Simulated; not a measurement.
ThSb in the zincblende structure

Method: PBE, scalar-relativistic; no spin polarisation; PAW, 420 eV, 8×8×8 k-mesh, Gaussian smearing of 0.05 eV. The datasets are the program's generated set soft_2.

```yaml
crystal:
  lattice:
    - [0.00000, 3.54156, 3.54156]
    - [3.54156, 0.00000, 3.54156]
    - [3.54156, 3.54156, 0.00000]
  atoms:
    - { symbol: Th, position: [0.00000, 0.00000, 0.00000] }
    - { symbol: Sb, position: [0.25000, 0.25000, 0.25000] }
```

The start was a prototype's sites filled with these elements. The Crystallography Open Database lists the compound in space group Fm-3m (rock salt), so this is a trial structure.

The cell is relaxed to zero pressure at this level.

Path: Γ–X–U | K–Γ–L–W–X, with Γ = (0.000, 0.000, 0.000), X = (-0.500, -0.500, 0.000), U = (-0.375, -0.375, 0.250), K = (-0.375, 0.000, 0.375), L = (0.000, 0.000, 0.500), W = (-0.500, -0.250, 0.250) in reciprocal vectors of the calculation's cell.

Bands as a text map, energy in eV from the Fermi level (dashes), each leg drawn with the same width:
```
  2.86 |  *        *****   *      *          *      *   
  2.57 |**    *****          *****  *         **********
  2.29 |     *            *                             
  2.00 |                **           *                  
  1.71 |    ************              ******************
  1.43 |   *   **************      *********************
  1.14 |************************************************
  0.86 |*****************************     **************
  0.57 | *********************    **********************
  0.29 |                  ***     ***    **             
  0.00 |--**-------------*---*---*---------*------------
 -0.29 |**  *************     ***           ************
 -0.57 |                                                
 -0.86 |                                                
 -1.14 |                                                
 -1.43 |                                                
 -1.71 |      ********                       ***********
 -2.00 |     *      *****                  **      *    
 -2.29 |   **           ***          ******       *     
 -2.57 |  *              *****    ***    *********      
 -2.86 |**                   *****                      
 -3.14 |  *             *****     ****************      
 -3.43 |   **       ****                          **    
 -3.71 |     *******                                ****
 -4.00 |                                                
 -4.29 |                                                
 -4.57 |                                                
 -4.86 |                                                
        Γ      X      UK       Γ       L       W       X
```

(1) By these bands, is it a metal or an insulator, and if it has a gap, where are the band edges on this path?

Answer:

(1) A metal: bands cross the Fermi level.

With 27 valence electrons in the calculation's cell and no magnetic order, the bands, two electrons each, can't all be full or empty: band theory demands a metal. (Only strong correlation, outside this picture, could make a Mott insulator of it.) A formal count (Th⁴⁺, Sb³⁻) leaves 1 electron a formula unit beyond the anions' closed shells. It goes into the bands above the anion p states, which fits the metal found.

Spin–orbit coupling, which matters for such heavy elements, is left out. Spin polarisation wasn't tried.

Time and hardware: a run of the PBE single point behind this (2 atoms in its input) needed 23 s of wall time on 2 threads of Arm Neoverse V1, with a peak memory of 0.43 GiB. The command was `dft run input.yaml --threads 2 --pin off --max-ram 3072MiB --backend cpu --events-out ev --progress --plain --runs-dir out`. The host was shared with other jobs. The program was a development build.
